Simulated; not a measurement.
**Structure optimisation: cobalt, A15**

These are results of DFT, r2SCAN, plane waves (500 eV) with PAW, scalar-relativistic, not measurements. (PAW data from PBE, frozen cores regenerated.)

k-point mesh 6×6×6, Fermi-Dirac smearing 0.1 eV, no spin polarisation. Cell and atoms relax.

Starting structure:

```yaml
crystal:
  lattice:
    - [4.457857647, 0.0, 0.0]
    - [0.0, 4.457857647, 0.0]
    - [0.0, 0.0, 4.457857647]
  atoms:
    - { symbol: Co, position: [0.0, 0.0, 0.0] }
    - { symbol: Co, position: [0.5, 0.5, 0.5] }
    - { symbol: Co, position: [0.25, 0.0, 0.5] }
    - { symbol: Co, position: [0.75, 0.0, 0.5] }
    - { symbol: Co, position: [0.5, 0.25, 0.0] }
    - { symbol: Co, position: [0.5, 0.75, 0.0] }
    - { symbol: Co, position: [0.0, 0.5, 0.25] }
    - { symbol: Co, position: [0.0, 0.5, 0.75] }
hamiltonian:
  xc: r2scan
  pseudopotentials:
    kind: paw
    paw:
      Co: "pseudopotentials/Co.paw"
basis:
  ecutwfc: 500
  fft_grid_basis: typed
kpoints:
  mp_grid: { grid: [6, 6, 6], shift: [0, 0, 0] }
magnetization:
  spin_polarized: false
scf:
  occupations: { method: fermi_dirac, width: 0.1 }
relax:
  max_steps: 60
  f_tol: 0.01
  cell: {}
```

Task: The pressure at the start is -17.6 GPa. By how much does the volume change?

Result: From 11.07 to 10.22 Å³ per atom, -7.7 %. The final cell has a = 4.341 Å.

Task: How much energy does the relaxation gain?

Result: 50.5 meV per atom.

Path of the relaxation (the plane waves are chosen anew near the end, which can shift the energy a little):

```
step  E − E(final) (meV/atom)  V (Å³/atom)  P (GPa)  max force (eV/Å)
   0                    50.48       11.074   -17.65             0.000
   1                     7.31       10.540    -7.51             0.000
   2                    -0.34       10.177     1.33             0.000
   3                    -0.50       10.230    -0.08             0.000
   4                    -0.50       10.227     0.00             0.000
   5                     0.00       10.227    -0.08             0.000
   6                     0.00       10.224     0.00             0.000
   7                     0.00       10.224     0.00             0.000
```

Spin polarisation is off here; a magnetic state may lie lower.

The r2SCAN relaxation behind this (8 atoms in its input) took 2.4 min on 2 threads (processor not recorded). The program was a development build.
